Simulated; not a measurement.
A plane-wave DFT run (scalar-relativistic PAW potentials unless the input names others): input and command.

```yaml
crystal:
  lattice:
    - [2.9820397104, 0.0, 0.0]
    - [-1.4910198552, 2.5825221443, 0.0]
    - [0.0, 0.0, 30.0]
  atoms:
    - { symbol: V, position: [0.3333333333, 0.6666666667, 0.5348041773] }
    - { symbol: V, position: [0.6666666667, 0.3333333333, 0.4651958227] }
    - { symbol: "N", position: [0.0, 0.0, 0.5] }
  periodic: [true, true, false]
basis:
  ecutwfc: 420
kpoints:
  mp_grid: { grid: [18, 18, 1] }
hamiltonian:
  xc: pbe
  dispersion: d3bj
scf:
  occupations: { method: gaussian, width: 0.1 }
  max_iter: 75
output:
  forces: true
  eigenvalues: true
  STRESS: true
relax:
  adjacent_minimum: "off"
  f_tol: 0.01
  max_steps: 40
```

```bash
dft run input.yaml --threads 2 --pin off --max-ram 5120MiB --backend cpu --events-out ev --progress --plain --runs-dir out
```

Task: Will this input run?

Result: The program refuses it, because of a misspelt key (the key output.stress typed as STRESS). With the key spelt rightly it is accepted.

Abridged log:
```
Error: YAML parse error: error: line 24 column 3: unknown field `STRESS`, expected one of write_density, write_potential, write_potential_components, volumetric_format, write_bands, fatbands, populations, hubbard, elf, band_densities, bader, dos, optics, efg, charged_corrections, wannier, polarization, topological_invariants, transmission, current_voltage, crpa, pair_interaction, rpa_energy, embedding, core_levels, xc_energy_on_converged_density, boltztrap, local_orbitals, orbitals, eigenstates, states_by_energy, atomic_orbital_hamiltonian, active_space, given_orbital_levels, support_matrices, ...
  --> <input>:24:3
   |
22 |   forces: true
23 |   eigenvalues: true
24 |   STRESS: true
   |   ^ unknown field `STRESS`, expected one of write_density, write_potential, write_potential_components, volumetric_format, write_bands, fatbands, populations, hubbard, elf, band_densities, bader, dos, optics, efg, charged_corrections, wannier, polarization, topological_invariants, transmission, current_voltage, crpa, pair_interaction, rpa_energy, embedding, core_levels, xc_energy_on_converged_density, boltztrap, local_orbitals, orbitals, eigenstates, states_by_energy, atomic_orbital_hamiltonian, active_space, given_orbital_levels, support_matrices, forces, stress, cutoff_correction, eigen ...
25 | relax:
26 |   adjacent_minimum: "off"
   |
```